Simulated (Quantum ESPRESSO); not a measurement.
The system is BPt.

```
B Pt
1.0
    -1.61132    1.61132    2.25163
     1.61132   -1.61132    2.25163
     1.61132    1.61132   -2.25163
B Pt
1 1
Direct
  0.50000 0.50000 0.00000
  0.00000 0.00000 0.00000
```

The cell was built by a generator and needn't be a form met in nature.

| Quantity | Value |
| --- | --- |
| Program | Quantum ESPRESSO 7.5 |
| Task | phonons and electron-phonon coupling |
| Functional | PBEsol |
| Potentials or basis | GBRV 1.5 PBEsol |
| Cutoff | 612 eV |
| Density cutoff | 4898 eV |
| k mesh | 6 × 6 × 6 |
| Occupations | methfessel-paxton, width 0.272 eV |
| Spin | no spin polarisation |
| Mixing beta | 0.5 |
| Most SCF iterations | 120 |
| SCF threshold | 4e-10 Ry |
| q mesh | 3 × 3 × 3 |

The cell and the atoms were relaxed first, to 11.22 Å³/atom (a = 3.166 Å, b = 3.166 Å, c = 3.166 Å, α = 120.00°, β = 120.00°, γ = 90.01°), and the response was taken there. The relaxed cell has space group Fm-3m (No. 225).

```xyz
2
Lattice="-1.5829 1.5829 2.2383 1.5829 -1.5829 2.2383 1.5829 1.5829 -2.2383" Properties=species:S:1:pos:R:3 pbc="T T T"
B     0.0000    0.0000    2.2383
Pt    0.0000    0.0000    0.0000
```

Question: Is this structure dynamically stable at this level, and how far does the spectrum reach?

Answer: No: the interpolated spectrum has imaginary modes, down to 288i cm⁻¹ near Γ. The highest frequency is 549 cm⁻¹.

Phonon frequencies at the corners of the path (cm⁻¹, interpolated; i marks imaginary ones):
```csv
point,frequencies
Γ,288i 288i 288i 0 0 0
X,214i 118i 99i 230 238 264
Y,170i 153i 76 225 236 522
S,201i 12 63 218 364 377
Z,277i 180i 180i 141 141 214
S1,201i 12 63 218 364 377
N,7i 43 123 531 540 549
P,192i 192i 72 190 190 496
Y1,170i 153i 76 225 236 522
```

Phonon states per cell in windows of 50 cm⁻¹ (negative: imaginary):
```
from (cm⁻¹)  total     B    Pt
       -300   0.00  0.00  0.00
       -250   0.03  0.02  0.01
       -200   0.13  0.06  0.07
       -150   0.33  0.10  0.22
       -100   0.70  0.11  0.59
        -50   0.70  0.03  0.67
          0   0.42  0.02  0.40
         50   0.65  0.03  0.63
        100   0.17  0.03  0.14
        150   0.10  0.07  0.03
        200   0.38  0.28  0.10
        250   0.40  0.33  0.08
        300   0.32  0.29  0.03
        350   0.33  0.31  0.02
        400   0.36  0.35  0.01
        450   0.58  0.58  0.01
        500   0.40  0.40  0.00
```

Caveat: the k mesh is coarse (spacing up to 0.46 Å⁻¹), so the values aren't converged; the mesh is thin for the phonons of a metal; some modes are imaginary; the cell relaxed to another space group than the one typed; the interpolated spectrum has imaginary branches, which spoil the λ, ω_log and α²F that the log prints; λ from interpolated matrix elements is rough: modes that symmetry makes equal can differ by tens of percent.

Timing: the Quantum ESPRESSO run behind this (2 atoms in its input) took 14 min of wall time on 4 MPI ranks of Intel Xeon Platinum 8259CL (Skylake/Cascade Lake). The host was shared with other jobs, which can slow a run.
